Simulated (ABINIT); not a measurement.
# RhCl2O (P-3m1) in ABINIT: optical spectrum with PBEsol

Aim: the optical spectrum of RhCl2O with PBEsol.

Program: ABINIT 10.8.3 (patched build). These are calculated values, not measurements. Logs are shortened: lines on timing, memory, paths and dates and some standing lists are left out, and cuts for length are marked. The log counts tension as positive stress, the text compression.

**1. The crystal as given**

Symmetry: P-3m1, No. 164, trigonal system. Conventional cell: a = 4.125 Å, b = 4.125 Å, c = 5.051 Å, α = 90.00°, β = 90.00°, γ = 120.00°. Rh (site symmetry -3m) is surrounded by 2 O at 2.53 Å and 6 Cl at 2.59 Å. Around Cl (site symmetry 3m) lie 3 Rh at 2.59 Å and 3 O at 2.82 Å. Around O (site symmetry -3m) lie 2 Rh at 2.53 Å and 6 Cl at 2.82 Å.

The cell was built by a generator and needn't be a form met in nature.

**2. Optical spectrum, PBEsol**

run.abi

```
ndtset 3

pp_dirpath "./"
pseudos "Rh.upf, Cl.upf, O.upf"

acell 3*1.0 Angstrom
rprim
     4.1254784500     0.0000000000     0.0000000000
    -2.0627392200     3.5727691400     0.0000000000
     0.0000000000     0.0000000000     5.0512149900
ntypat 3
znucl 45 17 8
natom 4
typat 1 2 2 3
xred
            0.0            0.0            1/2
            1/3            2/3   0.2996529900
            2/3            1/3   0.7003470100
            0.0            0.0            0.0

ecut 1088.455450 eV

ngkpt 8 8 6
nshiftk 1
shiftk 0.0 0.0 0.5
istwfk *1

ixc -116133

occopt 3
tsmear 0.02 eV

nstep 80

iomode 3
prteig 0
prtebands 0

nband1 23
tolvrs1 1.0e-12
prtden1 1
prtwf1 0
kptopt1 1

iscf2 -3
getden2 1
nband2 30
nbdbuf2 4
tolwfr2 1.0e-12
nstep2 120
prtden2 0
kptopt2 1

optdriver3 8
wfk_task3 "wfk_optics_fullbz"
getwfk3 2
nband3 26
kptopt3 1
prtevk3 1
inclvkb3 2
```

optic.abi

```
&FILES
 ddkfile_1 = 'runo_DS3_1_EVK.nc',
 ddkfile_2 = 'runo_DS3_2_EVK.nc',
 ddkfile_3 = 'runo_DS3_3_EVK.nc',
 wfkfile = 'runo_DS3_WFK.nc'
/
&PARAMETERS
 broadening = 0.003675,
 domega = 0.002,
 maxomega = 0.8,
 scissor = 0.000000,
 tolerance = 0.002
/
&COMPUTATIONS
 num_lin_comp = 2,
 lin_comp = 11,33,
 num_nonlin_comp = 0
/
```

Potentials or basis: PseudoDojo NC SR PBEsol v0.4.1 standard.

Started as:

```sh
abinit run.abi > log 2>&1
optic optic.abi > optic.log 2>&1
```

run.abo:

```text
.Version 10.8.3 of ABINIT
 DATASET    1 : space group P-3 m 1 (#164); Bravais hP (primitive hexag.)
================================================================================
 Values of the parameters that define the memory need for DATASET  1.
     intxc =       0    ionmov =       0      iscf =       7    lmnmax =       6
     lnmax =       6     mgfft =      60  mpssoang =       3    mqgrid =    3001
     natom =       4  nloc_mem =       1    nspden =       1   nspinor =       1
    nsppol =       1      nsym =      12    n1xccc =    2501    ntypat =       3
    occopt =       3   xclevel =       2
       mpw =        6090          nfft =      138240          nkpt =          45
================================================================================
================================================================================
[... 13 lines left out ...]
 DATASET    3 : space group P-3 m 1 (#164); Bravais hP (primitive hexag.)
================================================================================
 Values of the parameters that define the memory need for DATASET  3.
     intxc =       0    ionmov =       0      iscf =       7    lmnmax =       6
     lnmax =       6     mgfft =      60  mpssoang =       3    mqgrid =    3001
     natom =       4  nloc_mem =       1    nspden =       1   nspinor =       1
    nsppol =       1      nsym =      12    n1xccc =    2501    ntypat =       3
    occopt =       3   xclevel =       2
       mpw =        6090          nfft =      138240          nkpt =          45
================================================================================
================================================================================

--------------------------------------------------------------------------------
------------- Echo of variables that govern the present computation ------------
--------------------------------------------------------------------------------
 -outvars: echo values of preprocessed input variables --------
            acell      1.8897261259E+00  1.8897261259E+00  1.8897261259E+00 Bohr
              amu      1.02905500E+02  3.54527000E+01  1.59994000E+01
             ecut      4.00000000E+01 Hartree
           getden1          0
           getden2          1
           getden3          0
           getwfk1          0
           getwfk2          0
           getwfk3          2
             iscf1          7
             iscf2         -3
             iscf3          7
              ixc     -116133
           jdtset        1    2    3
         kptrlatt        8    0    0      0    8    0      0    0    6
          kptrlen      5.72724776E+01
            natom           4
            nband1         23
            nband2         30
            nband3         26
           nbdbuf1          0
           nbdbuf2          4
           nbdbuf3          0
           ndtset           3
            ngfft          48      48      60
             nkpt          45
            nstep1         80
            nstep2        120
            nstep3         80
             nsym          12
           ntypat           3
           occopt           3
        optdriver1          0
        optdriver2          0
        optdriver3          8
           prtden1          1
           prtden2          0
           prtden3          1
        prtebands           0
           prteig           0
           prtevk1          0
           prtevk2          0
           prtevk3          1
            prtwf1          0
            prtwf2          1
            prtwf3          1
            rprim      4.1254784500E+00  0.0000000000E+00  0.0000000000E+00
                      -2.0627392200E+00  3.5727691400E+00  0.0000000000E+00
                       0.0000000000E+00  0.0000000000E+00  5.0512149900E+00
           shiftk      0.00000000E+00  0.00000000E+00  5.00000000E-01
          spgroup         164
           tolvrs1     1.00000000E-12
           tolvrs2     0.00000000E+00
           tolvrs3     0.00000000E+00
           tolwfr1     0.00000000E+00
           tolwfr2     1.00000000E-12
           tolwfr3     0.00000000E+00
           tsmear      7.34986444E-04 Hartree
            typat      1  2  2  3
         wfk_task1          0
         wfk_task2          0
         wfk_task3          7
           xangst      0.0000000000E+00  0.0000000000E+00  2.5256074950E+00
                       3.3333334680E-09  2.3818460933E+00  1.5136116749E+00
                       2.0627392267E+00  1.1909230467E+00  3.5376033151E+00
[... 257 lines left out ...]
comment   : Summary of ground state results
lattice_vectors:
- [  7.7960244,   0.0000000,   0.0000000, ]
- [ -3.8980122,   6.7515552,   0.0000000, ]
- [  0.0000000,   0.0000000,   9.5454129, ]
lattice_lengths: [   7.79602,    7.79602,    9.54541, ]
lattice_angles: [ 90.000,  90.000, 120.000, ] # degrees, (23, 13, 12)
lattice_volume:   5.0242557E+02
convergence: {deltae:  0.000E+00, res2:  0.000E+00, residm:  9.972E-13, diffor:  0.000E+00, }
etotal    :  -1.66263673E+02
entropy   :   0.00000000E+00
fermie    :   1.37285996E-01
cartesian_stress_tensor: null
pressure_GPa: null
xred      :
- [  0.0000E+00,   0.0000E+00,   5.0000E-01, Rh]
- [  3.3333E-01,   6.6667E-01,   2.9965E-01, Cl]
- [  6.6667E-01,   3.3333E-01,   7.0035E-01, Cl]
- [  0.0000E+00,   0.0000E+00,   0.0000E+00,  O]
cartesian_forces: null
force_length_stats: {min: null, max: null, mean: null, }
...

 Integrated electronic density in atomic spheres:
 ------------------------------------------------
 Atom  Sphere_radius  Integrated_density
    1        2.00000         13.91424245
    2        2.00000          4.90206786
    3        2.00000          4.90206786
    4        2.00000          5.61530965
================================================================================

 ----iterations are completed or convergence reached----

 Mean square residual over all n,k,spin=   55.789E-14; max=  99.718E-14
 reduced coordinates (array xred) for    4 atoms
       0.000000000000      0.000000000000      0.500000000000
       0.333333333333      0.666666666667      0.299652990000
       0.666666666667      0.333333333333      0.700347010000
       0.000000000000      0.000000000000      0.000000000000

 cartesian coordinates (angstrom) at end:
    1      0.00000000000000     0.00000000000000     2.52560749500000
    2      0.00000000333333     2.38184609333333     1.51361167488632
    3      2.06273922666667     1.19092304666667     3.53760331511368
    4      0.00000000000000     0.00000000000000     0.00000000000000
 length scales=  1.889726125908  1.889726125908  1.889726125908 bohr
              =  1.000000000000  1.000000000000  1.000000000000 angstroms
 Eigenvalues (hartree) for nkpt=  45  k points:
 kpt#   1, nband= 30, wtk=  0.00521, kpt=  0.0000  0.0000  0.0833 (reduced coord)
  -2.74675   -1.56798   -1.56798   -1.56297   -0.47385   -0.42327   -0.40764   -0.06176
  -0.06176   -0.03109    0.02276    0.02276    0.03791    0.07293    0.07293    0.08777
   0.11982    0.12165    0.12165    0.15953    0.15953    0.30213    0.37636    0.42907
   0.42907    0.50784    0.53954    0.53954    0.59148    0.59148
      occupation numbers for kpt#   1
   2.00000    2.00000    2.00000    2.00000    2.00000    2.00000    2.00000    2.00000
   2.00000    2.00000    2.00000    2.00000    2.00000    2.00000    2.00000    2.00000
   2.00000    2.00000    2.00000    0.00000    0.00000    0.00000    0.00000    0.00000
   0.00000    0.00000    0.00000    0.00000    0.00000    0.00000
 prteigrs : prtvol=0 or 1, do not print more k-points.

--- !EnergyTerms
iteration_state     : {dtset: 2, }
comment             : Components of total free energy in Hartree
kinetic             :  6.01056821543583E+01
hartree             :  4.58798121322187E+01
xc                  : -3.14247576425698E+01
Ewald energy        : -1.03295240443882E+02
psp_core            :  3.36190389513342E+00
local_psp           : -1.49938543415184E+02
non_local_psp       :  9.04760165500639E+00
internal            : -1.66263541664919E+02
'-kT*entropy'       : -1.31869792336384E-04
total_energy        : -1.66263673534711E+02
...

--- !EnergyTermsDC
iteration_state     : {dtset: 2, }
comment             : '"Double-counting" decomposition of free energy'
band_energy         : -1.66849990858199E+01
Ewald energy        : -1.03295240443882E+02
psp_core            :  3.36190389513342E+00
xc_dc               : -4.96452056131384E+01
internal            : -1.66263541247707E+02
'-kT*entropy'       : -1.31869792336384E-04
total_energy_dc     : -1.66263673117499E+02
...

================================================================================
== DATASET  3 ==================================================================

--- !DatasetInfo
iteration_state: {dtset: 3, }
dimensions: {natom: 4, nkpt: 45, mband: 26, nsppol: 1, nspinor: 1, nspden: 1, mpw: 6090, }
cutoff_energies: {ecut:  40.0, pawecutdg:  -1.0, }
electrons: {nelect:   3.70000000E+01, charge:   0.00000000E+00, occopt:   3.00000000E+00, tsmear:   7.34986444E-04, }
meta: {optdriver: 8, wfk_task: 7, }
...

 mkfilename : getwfk/=0, take file _WFK from output of DATASET   2.

--------------------------------------------------------------------------------

 Computation of velocity matrix elements (DDK)

 Parameters extracted from the Abinit header:
    ecut:     40.0
    nkpt:    384
    mband:   30
    nsppol:  1
    nspinor: 1
    useylm:  0
    inclvkb: 2
    bmin: 1, bmax: 30
    Computing diagonal and off-diagonal matrix elements
    Between band index bmin: 1, bmax: 30

== END DATASET(S) ==============================================================
================================================================================

 -outvars: echo values of variables after computation  --------
            acell      1.8897261259E+00  1.8897261259E+00  1.8897261259E+00 Bohr
           etotal1    -1.6626367312E+02
           etotal2    -1.6626367312E+02
           etotal3     0.0000000000E+00
            fcart1    -2.2104765871E-27 -1.2762192497E-27 -0.0000000000E+00
                      -1.9894289284E-26 -4.2115235313E-26  6.8625077171E-03
                       2.4315242458E-26  4.4667673813E-26 -6.8625077171E-03
                      -2.2104765871E-27 -1.2762192497E-27 -0.0000000000E+00
            fcart3     0.0000000000E+00  0.0000000000E+00  0.0000000000E+00
                       0.0000000000E+00  0.0000000000E+00  0.0000000000E+00
                       0.0000000000E+00  0.0000000000E+00  0.0000000000E+00
                       0.0000000000E+00  0.0000000000E+00  0.0000000000E+00
            rprim      4.1254784500E+00  0.0000000000E+00  0.0000000000E+00
                      -2.0627392200E+00  3.5727691400E+00  0.0000000000E+00
                       0.0000000000E+00  0.0000000000E+00  5.0512149900E+00
           strten1     4.5506251671E-04  4.5506251857E-04  6.1607477724E-04
                       0.0000000000E+00  0.0000000000E+00 -1.0001218268E-11
           strten3     0.0000000000E+00  0.0000000000E+00  0.0000000000E+00
                       0.0000000000E+00  0.0000000000E+00  0.0000000000E+00
           xangst      0.0000000000E+00  0.0000000000E+00  2.5256074950E+00
                       3.3333334680E-09  2.3818460933E+00  1.5136116749E+00
                       2.0627392267E+00  1.1909230467E+00  3.5376033151E+00
                       0.0000000000E+00  0.0000000000E+00  0.0000000000E+00
             xred      0.0000000000E+00  0.0000000000E+00  5.0000000000E-01
                       3.3333333333E-01  6.6666666667E-01  2.9965299000E-01
                       6.6666666667E-01  3.3333333333E-01  7.0034701000E-01
                       0.0000000000E+00  0.0000000000E+00  0.0000000000E+00
 Calculation completed.
```

Run time: 9.1 min. Hardware: 1 thread of Intel Xeon 6975P-C (Granite Rapids), shared host; peak memory 1.2 GiB.

What came out:

* Free energy: -4524.2650 eV
* Pressure: -15.0 GPa
* Largest force: 0.353 eV/Å

Forces on the atoms (eV/Å):
```
Rh   0.000  0.000  0.000
Cl   0.000  0.000  0.353
Cl   0.000  0.000 -0.353
O    0.000  0.000  0.000
```

Dielectric function (mean over the directions given):
| energy (eV) | real part | imaginary part |
| --- | --- | --- |
| 0.33 | 75.89 | 79.45 |
| 0.76 | -2.30 | 56.06 |
| 1.31 | -12.96 | 14.94 |
| 1.74 | -4.79 | 8.95 |
| 2.29 | -3.70 | 7.21 |
| 2.83 | -1.33 | 4.70 |
| 3.27 | -0.76 | 2.69 |
| 3.81 | 0.67 | 4.55 |
| 4.25 | -0.80 | 3.96 |
| 4.79 | 0.10 | 1.86 |
| 5.33 | 0.45 | 2.32 |
| 5.77 | 0.30 | 1.74 |
| 6.31 | 0.93 | 1.04 |
| 6.75 | 1.84 | 1.32 |
| 7.29 | 1.91 | 1.73 |
| 7.84 | 1.87 | 1.65 |
| 8.27 | 2.14 | 1.68 |
| 8.82 | 2.52 | 2.32 |
| 9.36 | 2.11 | 2.87 |
| 9.80 | 1.80 | 2.51 |
| 10.34 | 2.05 | 3.71 |
| 10.78 | 1.13 | 3.12 |
| 11.32 | 1.00 | 3.83 |
| 11.86 | 0.86 | 3.17 |
| 12.30 | 0.32 | 3.19 |
| 12.84 | -0.14 | 2.93 |
| 13.28 | 0.25 | 2.87 |
| 13.82 | -0.31 | 2.73 |
| 14.37 | -0.97 | 2.71 |
| 14.80 | -1.22 | 2.21 |
| 15.35 | -1.24 | 1.63 |
| 15.89 | -1.08 | 1.42 |
| 16.33 | -1.26 | 0.92 |
| 16.87 | -0.93 | 0.54 |
| 17.31 | -0.83 | 0.39 |
| 17.85 | -0.55 | 0.26 |
| 18.39 | -0.38 | 0.21 |
| 18.83 | -0.29 | 0.15 |
| 19.38 | -0.19 | 0.07 |
| 19.92 | -0.03 | 0.03 |

Caveat: the intraband (Drude) term is left out; spectra need much finer meshes, so this one isn't converged; independent-particle spectra lack excitons.
